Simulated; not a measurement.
# Cd3AgGe3: from a trial structure to a relaxed crystal

Level of theory: DFT PBE, scalar-relativistic, plane waves, PAW.

Cd3AgGe3 was placed on the sites of a reported Ca3PCl3 cell (Pm-3m, No. 221), with Ag in place of P, Cd in place of Ca, Ge in place of Cl, at a guessed volume.

Input of the last, converged step (default PAW datasets):

```yaml
crystal:
  lattice:
    - [5.6015542512, 0.0, 0.0]
    - [0.0, 5.6015542512, 0.0]
    - [0.0, 0.0, 5.6015542512]
  atoms:
    - { symbol: Cd, position: [0.5, 0.0, 0.0] }
    - { symbol: Cd, position: [0.0, 0.5, 0.0] }
    - { symbol: Cd, position: [0.0, 0.0, 0.5] }
    - { symbol: Ag, position: [0.0, 0.0, 0.0] }
    - { symbol: Ge, position: [0.0, 0.5, 0.5] }
    - { symbol: Ge, position: [0.5, 0.0, 0.5] }
    - { symbol: Ge, position: [0.5, 0.5, 0.0] }
basis:
  ecutwfc: 420
kpoints:
  mp_grid: { grid: [8, 8, 8] }
hamiltonian:
  xc: pbe
scf:
  occupations: { method: gaussian, width: 0.1 }
output:
  forces: true
  stress: true
  eigenvalues: true
relax:
  adjacent_minimum: "off"
  f_tol: 0.01
  max_steps: 80
  cell: { stress_tol: 0.05 }
```

Launched as:

```bash
dft run input.yaml --threads 1 --pin off --max-ram 2560MiB --backend cpu --events-out ev --progress --plain --runs-dir out
```

It took 62 s on 1 thread of Arm Neoverse V1, on a shared host, peak memory 0.64 GiB.

The program printed at the end:

```
SCF converged after 6 iterations
Free energy (F): -45235.727397 eV
Harris-Foulkes:  -45235.727397 eV  (|F-HF|=0.00e0)
Internal energy: -45235.714672 eV  (E = F + TS)
E sigma→0 (E₀):  -45235.721035 eV
Entropy (-TS):   -0.012724 eV (-1.818 meV/atom)
Fermi energy:    9.605841 eV
--- Per-component energies (eV) ---
  E_band       = -2245.386261
  E_kinetic    = 2367.549695
  E_local      = -21503.360085  (includes V_loc(G=0)·N_el)
  E_nonlocal   = 1419.456620
  E_hartree    = 9751.645584
  E_xc         = -938.914512
  E_vxc        = -1089.246246  (∫ρ·V_xc dr)
  E_paw        = -22195.482171  (= ΣΔE_a)
  E_vpaw       = -2943.078671  (= ΣTr[D̂ρ^β])
  E_aug_tail   = 0.001149  (compensation charges beyond the density's cutoff)
  E_ewald      = -14136.610952
  E_smearing   = -0.012724  (= −TS)
  E_closure    = 0.000000  (closes the sum)
  Σ components = -45235.727397   (vs F -45235.727397, Δ=0.00e0)
--- Forces (eV/Å), atoms counted from 1 ---
  atom   1  Cd     0.00000000     0.00000000     0.00000000
  atom   2  Cd     0.00000000     0.00000000     0.00000000
  atom   3  Cd     0.00000000     0.00000000     0.00000000
  atom   4  Ag     0.00000000     0.00000000     0.00000000
  atom   5  Ge     0.00000000     0.00000000     0.00000000
  atom   6  Ge     0.00000000     0.00000000     0.00000000
  atom   7  Ge     0.00000000     0.00000000     0.00000000
  max |Σ_I F_I| component: 2.27e-28 eV/Å
--- Stress (GPa, compression-positive) ---
       -0.013329       0.000000       0.000000
        0.000000      -0.013329       0.000000
        0.000000       0.000000      -0.013329
  P = ⅓ Tr σ = -0.0133 GPa (-0.133 kbar)
--- Relaxed structure (1 steps of the walk, 1 accepted, 1 SCFs on fresh bases) ---
  F+E_penalty+E_count = -45235.72739660 eV   max|allowed force component| = 4.500e-29 eV/Å   (the final SCF, on the basis selected at the relaxed cell)
  cell:  # Å, volume = 175.7623 Å³
    - [5.601554, 0.0, 0.0]
    - [0.0, 5.601554, 0.0]
    - [0.0, 0.0, 5.601554]
  atoms:
    - { symbol: Cd, position: [0.5, 0.0, 0.0] }
    - { symbol: Cd, position: [0.0, 0.5, 0.0] }
    - { symbol: Cd, position: [0.0, 0.0, 0.5] }
    - { symbol: Ag, position: [0.0, 0.0, 0.0] }
    - { symbol: Ge, position: [0.0, 0.5, 0.5] }
    - { symbol: Ge, position: [0.5, 0.0, 0.5] }
    - { symbol: Ge, position: [0.5, 0.5, 0.0] }
```

Absolute energies hang on the potentials; compare differences alone.

The result has space group Pm-3m (No. 221). Cd is coordinated by 2 Ag at 2.80 Å and 4 Ge at 2.80 Å; around Ag lie 6 Cd at 2.80 Å; Ge is coordinated by 4 Cd at 2.80 Å.

Against the elements it lies at 0.45 eV/atom. Energies over the elements count from the elements' standard structures at the same level, with no empirical corrections.

The k mesh leaves about 4 meV/atom of noise in metals.

A structure relaxed within its symmetry needn't be a true minimum.